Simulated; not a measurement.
# InGaTe2: the cost of one run

Program: an electronic-structure code. Level of theory: DFT PBE, scalar-relativistic, plane waves, PAW. These are calculated values, not measurements.

## 1. The system as given

The structure is tetragonal, space group P4/mmm (No. 123). Conventional cell: a = 4.344 Å, b = 4.344 Å, c = 6.088 Å, α = 90.00°, β = 90.00°, γ = 90.00°. In (site symmetry 4/mmm) has 6 Te at 3.04 to 3.07 Å in its first shell of neighbours. Ga (site symmetry 4/mmm) has 6 Te at 3.04 to 3.07 Å in its first shell of neighbours. Around Te (site symmetry 4/mmm) lie 2 Ga at 3.04 Å and 4 In at 3.07 Å. Te (site symmetry 4/mmm) has 2 In at 3.04 Å and 4 Ga at 3.07 Å in its first shell of neighbours.

Structure file:

```
In Ga Te
1.0
     4.34386    0.00000    0.00000
     0.00000    4.34386    0.00000
     0.00000    0.00000    6.08798
In Ga Te
1 1 2
Direct
  0.00000 0.00000 0.00000
  0.50000 0.50000 0.50000
  0.50000 0.50000 0.00000
  0.00000 0.00000 0.50000
```

The start is the relaxed end of an invented cell (made as: random cell by space group and Wyckoff sites (Cmmm, No. 65)), taken up again for a closer look.

## 2. Probe: one point on a coarse mesh

input.yaml

```yaml
crystal:
  lattice:
    - [4.3438608, 0.0, 0.0]
    - [0.0, 4.3438608, 0.0]
    - [0.0, 0.0, 6.0879817]
  atoms:
    - { symbol: In, position: [0.0, 0.0, 0.0] }
    - { symbol: Ga, position: [0.5, 0.5, 0.5] }
    - { symbol: Te, position: [0.5, 0.5, 0.0] }
    - { symbol: Te, position: [0.0, 0.0, 0.5] }
basis:
  ecutwfc: 420
kpoints:
  mp_grid: { grid: [4, 4, 4] }
hamiltonian:
  xc: pbe
scf:
  occupations: { method: gaussian, width: 0.1 }
  lower_state_search: "off"
output:
  forces: true
  stress: true
  eigenvalues: true
```

Run with:

```console
$ dft run input.yaml --threads 1 --pin off --max-ram 3072MiB --backend cpu --events-out ev --progress --plain --runs-dir out
```

What time and memory should one allow on 1 thread of Intel Xeon Gold 6455B (Sapphire Rapids), shared host?

About 2.3 s, with a peak of 0.44 GiB.
